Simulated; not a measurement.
Method: DFT PBE, scalar-relativistic, plane waves, PAW. All cells share a 420 eV cutoff and Γ-centred k meshes spaced at most about 0.3 Å⁻¹ (about 0.25 or finer for metals, 2π included). No spin polarisation.

Each guess is relaxed in cell and atoms at zero pressure, on a coarse mesh first where it starts far from rest and then on a converged one. The steps can't lower the symmetry of the start, but it can rise. Energies are static (0 K, no zero-point motion).

Two unrelaxed guesses for Si2Sn:

A.

```xyz
6
Lattice="3.8057 0.0000 0.0000 -1.9029 3.2959 0.0000 0.0000 0.0000 9.3221" Properties=species:S:1:pos:R:3 pbc="T T T"
Si    0.0000    0.0000    3.4958
Si    0.0000    2.1972    0.3885
Si    0.0000    0.0000    5.8263
Si    1.9029    1.0986    8.9336
Sn    1.9029    1.0986    6.6031
Sn    0.0000    2.1972    2.7190
```

B.

```xyz
3
Lattice="2.1775 -2.0559 0.0000 2.1775 2.0559 0.0000 -1.9947 0.0000 6.5298" Properties=species:S:1:pos:R:3 pbc="T T T"
Si    2.2993    0.0000    4.3532
Si    0.0610    0.0000    2.1766
Sn    2.1775    0.0000    0.0000
```

Question: Where do they end, and which end is lower?

Answer: A ends lower, by 226 meV/atom. A: P-3m1 at 19.5 Å³/atom → P-3m1 at 25.3 Å³/atom; B: C2/m at 19.5 Å³/atom → C2/m at 20.1 Å³/atom. Counting Si atoms around Sn (those within 1.25 times the shortest such distance or 1.15 times the sum of covalent radii; the shortest distance is added where it is long for a bond), the end of A has Sn 4 and the end of B has Sn 10 from 3.0 Å. End of A. Conventional cell: a = 4.147 Å, c = 10.199 Å. Around Si on its first site lie 1 Si at 2.35 Å and 3 Sn at 2.57 Å; Si on its second site is surrounded by 3 Si at 2.49 Å and 1 Sn at 2.63 Å; Sn is surrounded by 4 Si at 2.57–2.63 Å. End of B. Conventional cell: a = 4.788 Å, b = 4.786 Å, c = 5.533 Å, β = 108.3°. Si has 4 Si at 2.49–2.51 Å, 2 Sn at 3.01–3.07 Å, 2 Sn at 3.31 Å, 4 Si at 3.38 Å and 1 Sn at 3.54 Å; Sn is surrounded by 4 Si at 3.01–3.07 Å, 4 Si at 3.31 Å, 4 Sn at 3.38 Å and 2 Si at 3.54 Å.

Ends held by symmetry can be saddle points. Neither end is the lowest form computed: that has Si and Sn ordered on diamond sites, space group P-3m1 (No. 164) and lies 27 meV/atom below the better end. Even the lowest of the cells shown lies +0.16 eV/atom against the elements. Some candidate types were left out of the draw beforehand, so a known form may be missing.
